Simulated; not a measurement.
**Mg3ZnS4: competing structures**

Theory: DFT PBE, scalar-relativistic, plane waves, PAW. Settings: cutoff 420 eV, Γ-centred meshes spaced at most about 0.3 Å⁻¹ (2π included), Gaussian smearing. No spin polarisation.

The zero of energy is the elements' standard structures at the same level; no fitted shifts are applied.

Temperature and zero-point effects are left out. Larger cells and other orderings weren't all tried, so the list isn't exhaustive. Kohn–Sham gaps at this level usually fall short of measured ones. The reference form of S is held partly by dispersion forces, which this level lacks.

Invented guesses were relaxed alike, and ends that match in structure were merged. ΔE counts from the first row. Coordination counts S atoms around Mg and Zn (those within 1.25 times the shortest such distance or 1.15 times the sum of covalent radii, 1.27 where that leaves under three). The ends were matched against large subsets of the Crystallography Open Database and the Materials Project, so a missing match doesn't prove that a structure is unreported.

```csv
#,reached from,type and space group,atoms,Å³/atom,coordination,ΔE (meV/atom),gap on mesh (eV),in databases,checks
1,Mg and Zn ordered on zinc blende sites,P-4m2 (No. 115),8,22.4,"Mg 4, Zn 4",0,2.88,no match,"phonons real on a 2×2×1 q mesh, imaginary between its points (to 16i cm⁻¹, which can come from the interpolation)"
2,Mg and Zn ordered on zinc blende sites,P-43m (No. 215),8,22.4,"Mg 4, Zn 4",2,2.88,no match,no imaginary mode at Γ (other wave vectors untested)
3,Mg and Zn ordered on rock salt sites,P4/mmm (No. 123),8,17.6,"Mg 6, Zn 6",68,1.03,no match,imaginary modes on a 2×2×1 q mesh (to 71i cm⁻¹)
4,Mg and Zn ordered on rock salt sites,Pm-3m (No. 221),8,17.6,"Mg 6, Zn 6",68,0.11,no match,no imaginary mode at Γ (other wave vectors untested)
5,Mg and Zn ordered on rock salt sites,I4/mmm (No. 139),8,17.6,"Mg 6, Zn 6",69,0.95,no match,imaginary modes on a 2×2×2 q mesh (to 72i cm⁻¹)
6,Mg and Zn ordered on rock salt sites,Cmmm (No. 65),8,17.6,"Mg 6, Zn 6",72,1.24,no match,no imaginary mode on a 1×1×2 q mesh
```

The first two are tied within the noise. The first: Space group P-4m2 (No. 115), tetragonal, a = 3.981 Å, c = 11.290 Å. Mg on a site of symmetry -4m2 is surrounded by 4 S at 2.46 Å; Mg on a site of symmetry 2mm has 4 S at 2.46 Å; around Zn lie 4 S at 2.38 Å; S on its first site is surrounded by 2 Zn at 2.38 Å and 2 Mg at 2.46 Å; S on its second site has 4 Mg at 2.46 Å. Its energy over the elements is −1.271 eV/atom. Whether it is stable depends on the other phases of the system, which aren't compared here. An observed structure of this formula, if there is one, may be missing.

```cif
data_structure
_symmetry_space_group_name_H-M 'P 1'
_symmetry_Int_Tables_number 1
_cell_length_a 3.9810
_cell_length_b 3.9810
_cell_length_c 11.2899
_cell_angle_alpha 90.000
_cell_angle_beta 90.000
_cell_angle_gamma 90.000
_cell_volume 178.92
loop_
_atom_site_label
_atom_site_type_symbol
_atom_site_fract_x
_atom_site_fract_y
_atom_site_fract_z
_atom_site_occupancy
Mg1 Mg 0.00000 0.00000 0.00000 1
Mg2 Mg 0.50000 0.50000 0.25625 1
Mg3 Mg 0.50000 0.50000 0.74375 1
Zn1 Zn 0.00000 0.00000 0.50000 1
S1 S 0.50000 0.00000 0.61615 1
S2 S 0.00000 0.50000 0.87183 1
S3 S 0.50000 0.00000 0.12817 1
S4 S 0.00000 0.50000 0.38386 1
```

The second: Space group P-43m (No. 215), cubic, a = 5.635 Å. Mg is surrounded by 4 S at 2.46 Å; Zn is surrounded by 4 S at 2.38 Å; around S lie 1 Zn at 2.38 Å and 3 Mg at 2.46 Å. Counting S atoms around Mg and Zn, the first and the second both have Mg 4, Zn 4. Shaken at random and relaxed again, row 1 came back. Shaken at random and relaxed again, row 2 came back. Shaken at random and relaxed again, row 3 came back. Shaken at random and relaxed again, row 4 came back. Shaken at random and relaxed again, row 6 came back. Cells without such a test can be saddle points.

```cif
data_structure
_symmetry_space_group_name_H-M 'P-43m'
_symmetry_Int_Tables_number 215
_cell_length_a 5.6349
_cell_length_b 5.6349
_cell_length_c 5.6349
_cell_angle_alpha 90.000
_cell_angle_beta 90.000
_cell_angle_gamma 90.000
_cell_volume 178.92
loop_
_atom_site_label
_atom_site_type_symbol
_atom_site_symmetry_multiplicity
_atom_site_Wyckoff_symbol
_atom_site_fract_x
_atom_site_fract_y
_atom_site_fract_z
_atom_site_occupancy
Mg1 Mg 3 c 0.50000 0.00000 0.50000 1
Zn1 Zn 1 a 0.00000 0.00000 0.00000 1
S1 S 4 e 0.24410 0.75590 0.75590 1
```
